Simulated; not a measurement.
## SmBiH3: competing structures

These are results of DFT PBE, scalar-relativistic, plane waves, PAW, and for the lanthanide a 4f-in-core norm-conserving potential, in the program, not measurements. Settings: cutoff 690 eV, Γ-centred meshes spaced at most about 0.3 Å⁻¹, and about 0.25 Å⁻¹ or finer for metals (2π included), Gaussian smearing. No spin polarisation.

The zero of energy is the elements' standard structures at the same level (H₂ as a molecule); no fitted shifts are applied.

These are static total energies at zero pressure. The comparison covers the computed candidates alone. Spin–orbit coupling, which can matter for Bi, is left out. With hydrogen, zero-point motion can shift formation energies by some tens of meV/atom.

Invented guesses were relaxed alike, and ends that match in structure were merged. ΔE counts from the first row. Coordination counts H atoms around Bi and Sm (those within 1.25 times the shortest such distance or 1.15 times the sum of covalent radii, 1.27 where that leaves under three; the shortest distance is added where it exceeds 1.18 times the sum of covalent radii). The ends were matched against large subsets of the Crystallography Open Database and the Materials Project, so a missing match doesn't prove that a structure is unreported.

```
#         reached from               type and space group  atoms  Å³/atom            coordination  ΔE (meV/atom)  gap on mesh (eV)  in databases
1          random cell                    P-6m2 (No. 187)      5     17.2   Sm 6, Bi 6 from 2.7 Å              0              0.00      no match
2  ScBIr3 type (Pm-3m)  cubic perovskite, Pm-3m (No. 221)      5     15.5  Sm 6, Bi 12 from 3.0 Å             60              0.00      no match
3          random cell                   P4/mmm (No. 123)      5     16.2   Sm 2, Bi 8 from 3.0 Å            347              0.00      no match
4  CeRu3C type (Pm-3m)  cubic perovskite, Pm-3m (No. 221)      5     15.8             Sm 12, Bi 6            499              0.00      no match
```

The lowest: Space group P-6m2 (No. 187), hexagonal, a = 5.435 Å, c = 3.358 Å. Sm has 6 H at 2.24 Å, 2 Sm at 3.36 Å and 6 Bi at 3.56 Å; Bi has 6 H at 2.72 Å, 2 Bi at 3.36 Å and 6 Sm at 3.56 Å; H has 2 Sm at 2.24 Å, 2 H at 2.58 Å, 2 Bi at 2.72 Å and 2 H at 2.85 Å. Its energy over the elements is −0.03 eV/atom. Whether it is stable depends on the other phases of the system, which aren't compared here. An observed structure of this formula, if there is one, may be missing.

```
Sm Bi H
1.0
     5.43535    0.00000    0.00000
    -2.71767    4.70715    0.00000
     0.00000    0.00000    3.35795
Sm Bi H
1 1 3
Direct
  0.66667 0.33333 0.50000
  0.00000 0.00000 0.00000
  0.50839 0.49161 0.00000
  0.50839 0.01679 0.00000
  0.98321 0.49161 0.00000
```

The second: Space group Pm-3m (No. 221), cubic, a = 4.264 Å. Sm has 6 H at 2.13 Å and 8 Bi at 3.69 Å; around Bi lie 12 H at 3.02 Å and 8 Sm at 3.69 Å; H is surrounded by 2 Sm at 2.13 Å, 4 Bi at 3.02 Å and 8 H at 3.02 Å. Counting H atoms around Bi and Sm, the first has Sm 6, Bi 6 from 2.7 Å and the second has Sm 6, Bi 12 from 3.0 Å. Cells relaxed within their symmetry can be saddle points. Some types were kept out of the candidates beforehand, so the set may lack a known form.

The lanthanide is trivalent by construction, without f bands, f moments or other valences. The reference runs of the other elements, and any phases without the lanthanide, used 420 eV, which shifts energies against them by under 10 meV/atom. The lanthanide's reference is the lowest of its hcp, dhcp and fcc cells.
